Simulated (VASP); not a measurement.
**A VASP 6.6.1 single-point calculation on ScAlN$_{2}$**

INCAR

```
PREC = Accurate
LDAUL = -1 2 -1
ENCUT = 520
LWAVE = .FALSE.
NSW = 0
NBANDS = 20
LMAXMIX = 4
LREAL = .FALSE.
ISIF = 2
SIGMA = 0.01
LDAUTYPE = 2
LDAUU = 0 1.0 0
GGA = PS
IBRION = -1
LCHARG = .FALSE.
EDIFF = 1E-7
LDAU = .TRUE.
NELECT = 24.5
ISMEAR = 0
NELM = 80
LASPH = .TRUE.
LDAUJ = 0 0 0
```

KPOINTS

```
KPOINTS created by Atomic Simulation Environment
0
Gamma
12 12 6
0 0 0
```

POSCAR

```
Al Sc N
 1.0000000000000000
     3.3222976033129403    0.0000000000287195    0.0000000000000000
    -1.6611488016813416    2.8771941233868019    0.0000000000000000
     0.0000000000000000    0.0000000000000000    5.1666431348404078
 Al  Sc  N
   1   1   2
Cartesian
 -0.0000000000165811  1.9181294156007747 -0.0051965539837872
  1.6611488016481792  0.9590647078147471  2.5094370649767992
 -0.0000000000165811  1.9181294156007747  1.8706353805453531
  1.6611488016481792  0.9590647078147471  4.6667495944323489
```

The recommended PBE PAW datasets give the neutral cell 24 valence electrons.

Command

```
mpirun -np 1 vasp_std
```

Task: Predict the outcome of this run.

Result: It converged. Results: pressure 17.2 GPa; largest force 0.70 eV/Å.

OSZICAR

```
N       E                     dE             d eps       ncg     rms          rms(c)
DAV:   1     0.258278367258E+03    0.25828E+03   -0.12187E+04  4008   0.123E+03
DAV:   2    -0.788239041562E+01   -0.26616E+03   -0.25812E+03  4196   0.390E+02
DAV:   3    -0.360031189893E+02   -0.28121E+02   -0.27370E+02  5972   0.121E+02
DAV:   4    -0.368759152561E+02   -0.87280E+00   -0.86824E+00  6120   0.227E+01
DAV:   5    -0.368856557823E+02   -0.97405E-02   -0.97362E-02  4976   0.206E+00    0.190E+01
DAV:   6    -0.298067487543E+02    0.70789E+01   -0.36897E+01  6512   0.492E+01    0.762E+00
DAV:   7    -0.296381561422E+02    0.16859E+00   -0.23548E+00  6288   0.158E+01    0.562E+00
DAV:   8    -0.295677309371E+02    0.70425E-01   -0.18339E-01  6152   0.410E+00    0.102E+00
DAV:   9    -0.295629670059E+02    0.47639E-02   -0.10828E-02  5448   0.873E-01    0.418E-01
DAV:  10    -0.295625810053E+02    0.38600E-03   -0.46432E-03  6400   0.661E-01    0.178E-01
DAV:  11    -0.295626844604E+02   -0.10346E-03   -0.25456E-04  6016   0.182E-01    0.102E-01
DAV:  12    -0.295626074230E+02    0.77037E-04   -0.29155E-04  6368   0.203E-01    0.104E-02
DAV:  13    -0.295626075840E+02   -0.16102E-06   -0.63691E-06  5440   0.227E-02    0.648E-03
DAV:  14    -0.295626073573E+02    0.22667E-06   -0.72265E-07  5736   0.108E-02    0.303E-03
DAV:  15    -0.295626072761E+02    0.81157E-07   -0.12730E-07  3204   0.368E-03
   1 F= -.29562607E+02 E0= -.29562484E+02  d E =-.246022E-03
```

Standard output (part)

```
POSCAR found type information on POSCAR AlScN
 POSCAR found :  3 types and       4 ions
 LDA part: xc-table for (Slater+PW92), standard interpolation
 POSCAR, INCAR and KPOINTS ok, starting setup
 WAVECAR not read
 entering main loop
 the old and the new charge density differ
    0.190E+01
```

The cell is charged and sits in a uniform background.

On sound settings PBEsol gives a gap of 3.14 eV on its mesh and a pressure of -0.9 GPa for the intended cell.

Cost: the VASP run behind this (4 atoms in its input) took 2.1 min of wall time on one MPI rank of Intel Xeon Platinum 8488C. The host was shared, so the time is rough.
